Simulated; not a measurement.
AsSI (Janus 1T monolayer) was relaxed with 5 functionals, cell and atoms free, the symmetry of the start kept (meshes: PBE 12×12×1, r2SCAN 12×12×1, PBEsol 12×12×1, LDA 12×12×1, HSE06 6×6×1). (Calculated; spin-unpolarised; the phase may be known or hypothetical.)

The HSE06 result:
```xyz
3
Lattice="3.8020 0.0000 0.0000 -1.9010 3.2926 0.0000 0.0000 0.0000 29.6538" Properties=species:S:1:pos:R:3 pbc="T T F"
As    0.0000    0.0000    9.2563
S     0.0000    2.1951   10.4694
I     1.9010    1.0975    7.2743
```
Two periodic directions, a and b.

The sheet's in-plane cell has a = 3.802 Å, b = 3.802 Å (γ = 120.0°), and its outermost atoms lie 3.20 Å apart along the normal. Around As lie 3 S at 2.51 Å and 3 I at 2.96 Å; around S lie 3 As at 2.51 Å; around I lie 3 As at 2.96 Å.

(1) How does the cell change with r2SCAN?

(2) How does the cell change with LDA?

(3) Held at the r2SCAN cell, what mean stress do LDA and PBE find, and does its sign point to their own minimum?

## Answers

(1) a = 3.820 Å; the area differs by +1.0 % from HSE06's. Around As lie 3 S at 2.52 Å and 3 I at 2.98 Å; around S lie 3 As at 2.52 Å; around I lie 3 As at 2.98 Å.

(2) a = 3.743 Å; the area differs by -3.1 % from HSE06's. As is surrounded by 3 S at 2.48 Å and 3 I at 2.92 Å; S is surrounded by 3 As at 2.48 Å; I is surrounded by 3 As at 2.92 Å.

(3) Yes. LDA -2.00 N/m, and its relaxed area is -4.0 % from r2SCAN's; PBE +0.52 N/m, and its relaxed area is +1.0 % from r2SCAN's. Compression counts positive, so a positive stress asks for a larger cell.

Wall time of the runs with 3 atoms in the input: LDA single point, 4.8 s; PBE band structure, 7.5 s; LDA relaxation, 12 s; PBEsol relaxation, 15 s; PBE relaxation, 25 s; r2SCAN relaxation, 33 s; HSE06 relaxation, 4.1 min. They ran on 4 threads of Intel Xeon Platinum 8488C (Sapphire Rapids). This isn't a like-for-like benchmark. The hosts were shared, and the program was a development build.
